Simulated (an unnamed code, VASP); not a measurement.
## BaO: VASP beside the unnamed code

Contents of POSCAR:

```
BaO
1.0
    3.3497735468      0.0000000000      0.0000000000
    0.0000000000      3.3497735468      0.0000000000
    0.0000000000      0.0000000000      3.3180521816
Ba O
1 1
Direct
    0.0000000000      0.0000000000      0.0000000000
    0.5000000000      0.5000000000      0.5000000000
```

File INCAR.step1:

```
SYSTEM = BaO
ALGO     = Normal         ! electronic algorithm
EDIFF    = 1E-4           ! SCF threshold, eV
ENCUT    = 520            ! plane-wave cutoff, eV
GGA      = PE             ! functional
ISMEAR   = 0              ! smearing method
LASPH    = .TRUE.         ! aspherical terms in the spheres
LCHARG   = .FALSE.        ! write CHGCAR
LREAL    = .FALSE.        ! projectors in reciprocal space
LWAVE    = .TRUE.         ! write WAVECAR
NBANDS   = 15             ! bands
NELM     = 100            ! most SCF steps
PREC     = Accurate       ! precision mode
SIGMA    = 0.01           ! smearing width, eV
```

Contents of INCAR.step2:

```
SYSTEM = BaO
ALGO     = Normal         ! electronic algorithm
EDIFF    = 1E-6           ! SCF threshold, eV
ENCUT    = 520            ! plane-wave cutoff, eV
ISIF     = 2              ! what is computed and relaxed
ISMEAR   = 0              ! smearing method
ISTART   = 1            
LASPH    = .TRUE.         ! aspherical terms in the spheres
LCHARG   = .FALSE.        ! write CHGCAR
LMIXTAU  = .TRUE.       
LREAL    = .FALSE.        ! projectors in reciprocal space
LWAVE    = .FALSE.        ! write WAVECAR
METAGGA  = R2SCAN         ! meta-GGA
NBANDS   = 15             ! bands
NELM     = 100            ! most SCF steps
PREC     = Accurate       ! precision mode
SIGMA    = 0.01           ! smearing width, eV
```

The input KPOINTS:

```
k-points
0
G
  8 8 8
  0 0 0
```

Input for the unnamed code:

```yaml
crystal:
  lattice:
    - [3.3497735468, 0.0, 0.0]
    - [0.0, 3.3497735468, 0.0]
    - [0.0, 0.0, 3.3180521816]
  atoms:
    - { symbol: Ba, position: [0.0, 0.0, 0.0] }
    - { symbol: O, position: [0.5, 0.5, 0.5] }
kpoints:
  mp_grid: { grid: [8, 8, 8] }
  band_path:
    path: [[0.0, 0.0, 0.0], [0.0, 0.5, 0.0], [0.5, 0.5, 0.0], [0.5, 0.5, 0.5]]
    npoints: 1
hamiltonian:
  xc: r2scan
scf:
  occupations: { method: fixed }
  n_extra_bands: 4
output:
  forces: true
  stress: true
  eigenvalues: true
  write_density: true
  write_potential: true
  elf: true
  volumetric_format: npy
```

Change from the starting cell: epitaxial_xy strain +0.9%.

Alike in both runs: task single point; functional r2SCAN; k mesh 8 × 8 × 8; no spin polarisation.

```csv
,VASP,unnamed code
version,VASP 6.6.1,unnamed code
potentials or method,"VASP PAW PBE potentials, release 64 (Ba_sv, O)","plane waves, PAW"
plane-wave cutoff (eV),520,500
occupations,"gaussian, width 0.01 eV",fixed
valence electrons in the cell,16,16
```

The unnamed code gave:

```
gap on the k mesh at the Fermi level (eV)       : 2.25
pressure (GPa)                                  : -1.5
largest component of the traceless stress (GPa) : 1.50
```

**Question.** Which values does VASP return?

**Answer.** gap on the k mesh at the Fermi level (eV): 2.09; pressure (GPa): 1.0; largest component of the traceless stress (GPa): 1.55.

Caveats: the PAW data sets were made with another functional, which shifts forces and pressure a little (VASP); spin-orbit coupling is left out, which moves the levels of the heavy elements. A k mesh can miss the band edges.

Run times:

|  | VASP | unnamed code |
| --- | --- | --- |
| wall time | not given | 2.5 s |
| run on | 1 core | 4 threads |
| processor | Intel Xeon 6975P-C (Granite Rapids) | not recorded |
| launch command | `mpirun -np 1 vasp_std > vasp.out` | `dft run input.yaml --threads 4 --pin off --max-ram 3686MiB --backend cpu --events-out ev --progress --plain --runs-dir out` |

Each run was timed once on a shared host, so it is rough. A time includes anything else that the run computed. The unnamed code was a development build. These times show the scale of the cost.
